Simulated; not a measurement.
All numbers below come from an electronic-structure code, DFT PBE, scalar-relativistic, plane waves, PAW. All cells share a 420 eV cutoff and Γ-centred k meshes spaced about 0.3 Å⁻¹ or finer (0.25 for metals, 2π included). No spin polarisation.

A search over trial structures of Si6Ru gave this relaxed cell.

```xyz
7
Lattice="3.6686 0.0000 0.0000 0.0000 7.4098 0.0000 0.0000 0.0000 4.2882" Properties=species:S:1:pos:R:3 pbc="T T T"
Si    1.8343    0.0000    3.8224
Si    0.0000    0.0000    2.3557
Si    1.8343    5.2129    0.3964
Si    0.0000    5.0267    2.0091
Si    1.8343    2.1968    0.3964
Si    0.0000    2.3830    2.0091
Ru    0.0000    3.7049    4.0166
```

Wave vectors count in units of this cell's reciprocal vectors.

Question: Is this structure dynamically stable?

Answer: No. The phonons on a 2×1×2 q mesh of the computed 7-atom cell go imaginary, to 92i cm⁻¹ at q = (-0.50, 0.00, 0.00). (Phonon run: 8×4×8 k mesh, Gaussian smearing of 0.10 eV.) With atoms moved at random and symmetry off, it falls by 6 meV/atom into Pmm2 (No. 25). Conventional cell: a = 7.278 Å, b = 7.452 Å, c = 4.254 Å. Si on a site of symmetry mm2 has 4 Si at 2.35–2.42 Å; Si on a second site of symmetry mm2 has 4 Si at 2.31–2.35 Å; Si on a site of symmetry m is surrounded by 4 Si at 2.35–2.42 Å; around Ru lie 8 Si at 2.41–2.63 Å; 3 more sites not described.

```xyz
14
Lattice="7.2778 0.0000 0.0000 0.0000 7.4516 0.0000 0.0000 0.0000 4.2539" Properties=species:S:1:pos:R:3 pbc="T T T"
Si    0.0000    0.0000    3.8910
Si    3.6389    0.0000    3.6982
Si    5.5344    0.0000    2.3160
Si    1.7434    0.0000    2.3160
Si    0.0000    5.1199    0.2929
Si    3.6389    5.3737    0.4612
Si    5.5018    5.0540    2.0110
Si    1.7760    5.0540    2.0110
Si    0.0000    2.3316    0.2929
Si    3.6389    2.0778    0.4612
Si    5.5018    2.3976    2.0110
Si    1.7760    2.3976    2.0110
Ru    5.2822    3.7258    4.0050
Ru    1.9956    3.7258    4.0050
```

Phonons of metals hang on the k mesh and the smearing.

Wall time of the runs, where recorded: PBE cell relaxation (2 runs, 7 to 14 atoms), 83 s to 1.9 min each on 1 to 4 threads; PBE phonon run, 11 min on 3 threads. They ran on AMD EPYC 7R43 (Zen 3). Launch command of the longest: `dft run input.yaml --threads 3 --pin off --max-ram 7680MiB --backend cpu --events-out ev --progress --plain --runs-dir out`. This isn't a like-for-like benchmark. The hosts were shared, so the times are rough. The program was a development build.
